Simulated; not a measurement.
All numbers below come from DFT PBE, scalar-relativistic, plane waves, PAW. All cells share a 420 eV cutoff and Γ-centred k meshes spaced at most about 0.3 Å⁻¹ (2π included). No spin polarisation.

Each guess is relaxed in cell and atoms at zero pressure, on a coarse mesh first where it starts far from rest and then on a converged one. The steps can't lower the symmetry of the start, but it can rise. Energies are static (0 K, no zero-point motion).

Two unrelaxed guesses for SnGeTe₂:

A.

```
CELL_PARAMETERS angstrom
2.12327 1.22587 7.45914
-2.12327 1.22587 7.45914
0.00000 -2.45174 7.45914
ATOMIC_POSITIONS crystal
Sn 0.49611 0.49611 0.49611
Ge 0.99611 0.99611 0.99611
Te 0.26439 0.26439 0.26439
Te 0.76439 0.76439 0.76439
```

B.

```
CELL_PARAMETERS angstrom
4.07476 0.00000 0.00000
0.00000 4.78050 0.00000
0.00000 0.00000 11.96038
ATOMIC_POSITIONS crystal
Sn 0.00000 0.13722 0.63234
Sn 0.00000 0.86278 0.13234
Ge 0.50000 0.36278 0.36766
Ge 0.50000 0.63722 0.86766
Te 0.00000 0.25222 0.85538
Te 0.00000 0.74778 0.35538
Te 0.50000 0.24778 0.14462
Te 0.50000 0.75222 0.64462
```

Task: Do they relax into the same structure? If not, which is lower?

Result: No. A ends lower, by 34 meV/atom. A: R3m at 29.1 Å³/atom → R3m at 30.5 Å³/atom; B: Pmc2_1 at 29.1 Å³/atom → Pmc2_1 at 31.2 Å³/atom. Counting Te atoms around Ge and Sn (those within 1.25 times the shortest such distance or 1.15 times the sum of covalent radii, 1.27 where that leaves under three; a plus sign parts nearer from farther groups), the end of A has Sn 3+3, Ge 3+3 and the end of B has Sn 3+3, Ge 3. End of A. Conventional cell: a = 4.370 Å, c = 22.156 Å. Around Sn lie 3 Te at 3.05 Å and 3 Te at 3.37 Å; Ge is surrounded by 3 Te at 2.91 Å and 3 Te at 3.21 Å; Te on its first site has 3 Ge at 2.91 Å and 3 Sn at 3.37 Å; 1 more site not described. End of B. Conventional cell: a = 4.342 Å, b = 4.737 Å, c = 12.147 Å. Around Sn lie 3 Te at 3.00–3.03 Å and 3 Te at 3.48–3.61 Å; Ge is surrounded by 3 Te at 2.76–2.85 Å; Te on its first site has 2 Ge at 2.85 Å and 1 Sn at 3.03 Å; 1 more site not described.

Cells without such a test can be saddle points. Shaken at random and relaxed again, the end of A came back. No dispersion correction is applied, so the spacing and binding between layers, chains or molecules are poorly described (Pmc2_1), and this can change margins and order among such cells. Spin–orbit coupling, which can matter for Te, is left out.
